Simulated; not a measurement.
Method: DFT PBE, scalar-relativistic, plane waves, PAW. All cells share a 420 eV cutoff and Γ-centred k meshes spaced at most about 0.3 Å⁻¹ (about 0.25 or finer for metals, 2π included). No spin polarisation in the final relaxations.

These are static total energies at zero pressure. All come from trial cells, and lower structures may exist.

Question: Order these relaxed structures of Al2H3 by energy, lowest first, with the energy over the lowest of them.
1.

Space group R-3m:H (No. 166). a = 4.402 Å, b = 4.402 Å, c = 11.841 Å, α = 90.00°, β = 90.00°, γ = 120.00°
```
atom  site  symmetry       x       y       z
  Al    6c        3m  0.3333  0.6667  0.9064
   H    9e      .2/m  0.5000  0.0000  0.0000
```

2.

Space group R32:H (No. 155). a = 5.127 Å, b = 5.127 Å, c = 5.883 Å, α = 90.00°, β = 90.00°, γ = 120.00°
| atom | site | symmetry | x | y | z |
| --- | --- | --- | --- | --- | --- |
| Al | 6c | 3. | 0.0000 | 0.0000 | 0.2519 |
| H | 9e | .2 | 0.0000 | 0.7249 | 0.5000 |

3.

Space group Cm (No. 8). a = 11.913 Å, b = 2.726 Å, c = 6.828 Å, α = 90.00°, β = 105.01°, γ = 90.00°
| atom | site | symmetry | x | y | z |
| --- | --- | --- | --- | --- | --- |
| Al | 2a | m | 0.2631 | 0.5000 | 0.3473 |
| Al | 2a | m | 0.4514 | 0.0000 | 0.2514 |
| Al | 2a | m | 0.1005 | 0.5000 | 0.7249 |
| Al | 2a | m | 0.3680 | 0.5000 | 0.8851 |
| H | 2a | m | 0.2213 | 0.5000 | 0.9288 |
| H | 2a | m | 0.0386 | 0.0000 | 0.8399 |
| H | 2a | m | 0.1552 | 0.0000 | 0.6158 |
| H | 2a | m | 0.4814 | 0.0000 | 0.5244 |
| H | 2a | m | 0.1053 | 0.5000 | 0.2653 |
| H | 2a | m | 0.3182 | 0.5000 | 0.6173 |

4.

Space group P321 (No. 150). a = 3.884 Å, b = 3.884 Å, c = 4.101 Å, α = 90.00°, β = 90.00°, γ = 120.00°
```tsv
atom	site	symmetry	x	y	z
Al	2d	3..	0.3333	0.6667	0.2721
H	3e	.2.	0.3192	0.3192	0.0000
```

Answer: 3 (0 meV/atom), 4 (65 meV/atom), 1 (121 meV/atom), 2 (218 meV/atom). Forms: 3 Cm; 4 P321; 1 R-3m; 2 R32. Counting H atoms around Al (those within 1.25 times the shortest such distance or 1.15 times the sum of covalent radii; a plus sign parts nearer from farther groups; a slash parts the counts of unlike sites): cell 3 has Al 2/2+1/6; cell 4 has Al 3; cell 1 has Al 3; cell 2 has Al 6. Even the lowest lies +0.17 eV/atom against the elements.

Weakly bound directions are ill-defined at this level, which has no dispersion term (R-3m), and this can change margins and order among such cells. With hydrogen, zero-point motion can shift such differences by 10 meV/atom or more. A magnetic state wasn't ruled out in cells without spin, among them P321, R-3m, R32. Cells relaxed within their symmetry can be saddle points. Some types were kept out of the candidates beforehand, so the set may lack a known form.

Timing: 4 of the runs behind this (PBE cell relaxation; inputs of 5 to 10 atoms) took 14 s to 5 min of wall time each, on one thread of Intel Xeon 6975P-C (Granite Rapids). Launch command: `dft run input.yaml --threads 1 --pin off --max-ram 2560MiB --backend cpu --events-out ev --progress --plain --runs-dir out`. The hosts were shared, and the program was a development build.
